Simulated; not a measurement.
Level of theory: DFT PBE, scalar-relativistic, plane waves, PAW. Cutoff 420 eV, Γ-centred meshes of about 0.25 Å⁻¹ or finer for metals and 0.3 Å⁻¹ for insulators (2π included), Gaussian smearing. Collinear spin where magnetic atoms keep a moment.

Temperature and zero-point effects are left out.

Two relaxed structures of VGa₂S₄:

A. (ferromagnetic moments up to 2.2 μB) Space group P-3m1 (No. 164), trigonal, a = 3.724 Å, c = 13.000 Å. V is surrounded by 6 S at 2.48 Å; Ga is surrounded by 4 S at 2.25–2.37 Å; S on its first site is surrounded by 3 Ga at 2.37 Å; S on its second site is surrounded by 1 Ga at 2.25 Å and 3 V at 2.48 Å.

B. (ferromagnetic moments up to 1.4 μB) Space group I4/mmm (No. 139), tetragonal, a = 6.960 Å, c = 10.198 Å. Around V lie 4 S at 2.29 Å; Ga has 4 S at 2.47 Å; S has 1 V at 2.29 Å and 2 Ga at 2.47 Å.

Problem. Which would you expect to be lower, and how large is the difference?

Solution. A is lower, by 0.48 eV/atom. A has space group P-3m1 (No. 164), 22.3 Å³/atom and no gap on its mesh; B has space group I4/mmm (No. 139), 35.3 Å³/atom and no gap. Counting S atoms around Ga and V (those within 1.25 times the shortest such distance or 1.15 times the sum of covalent radii), A has V 6, Ga 4 and B has V 4, Ga 4. Both come from trial cells of a structure search.

Weakly bound directions are ill-defined at this level, which has no dispersion term (P-3m1, I4/mmm), and this can change margins and order among such cells. No Hubbard U is applied to the 3d shell of V. Another magnetic order may lie lower. With atoms moved at random, A came back. B had no clear such test and can be a saddle point.

Wall times, where recorded: PBE cell relaxation (2 runs, 7 atoms), 44 s to 5.8 min each on one thread; PBE phonon run, 12 min on 3 threads. They ran on Intel Xeon 6975P-C (Granite Rapids). Launch command of the longest: `dft run input.yaml --threads 3 --pin off --max-ram 7680MiB --backend cpu --events-out ev --progress --plain --runs-dir out`. This isn't a like-for-like benchmark. The hosts were shared with other jobs. The program was a development build.
